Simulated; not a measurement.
The calculation used DFT PBE, scalar-relativistic, plane waves, PAW. Settings: cutoff 420 eV, Γ-centred meshes spaced at most about 0.3 Å⁻¹, and about 0.25 Å⁻¹ or finer for metals (2π included), Gaussian smearing. No spin polarisation.

All energies are static (0 K, no zero-point motion).

**Question.** Order these relaxed structures of Sc2Ga5As by energy, lowest first, with the energy over the lowest of them.
A. Space group P4/nmm (No. 129), tetragonal, a = 4.069 Å, c = 17.821 Å. Sc on its first site is surrounded by 1 As at 2.70 Å, 4 As at 2.88 Å and 4 Ga at 2.96 Å; around Sc on its second site lie 12 Ga at 2.80–3.00 Å; Ga on a site of symmetry 2mm has 4 Sc at 2.80–2.96 Å, 6 Ga at 2.88–3.01 Å and 2 As at 2.95 Å; As has 1 Sc at 2.70 Å, 4 Sc at 2.88 Å and 4 Ga at 2.95 Å; 2 more sites not described.
B. Space group P4/mmm (No. 123), tetragonal, a = 4.060 Å, c = 8.691 Å. Around Sc on its first site lie 12 Ga at 2.87–2.91 Å; Sc on its second site is surrounded by 4 As at 2.87 Å and 8 Ga at 3.04 Å; around Ga on a site of symmetry 2mm lie 6 Ga at 2.87–2.91 Å, 4 Sc at 2.91–3.04 Å and 2 As at 3.04 Å; As is surrounded by 4 Sc at 2.87 Å and 8 Ga at 3.04 Å; 1 more site not described.

**Answer.** A (0 meV/atom), B (20 meV/atom). Counting Ga or Sc atoms around As (for each partner element, those within 1.25 times its shortest distance or 1.15 times the sum of covalent radii, where it is the nearest in units of that sum or under 1.3; a plus sign parts groups by distance over the sum of covalent radii): A has As 5+4; B has As 4+8. Both come from invented guesses.

For metals, differences of a few meV/atom aren't resolved. Cells relaxed within their symmetry can be saddle points. Some types were kept out of the candidates beforehand, so the set may lack a known form.
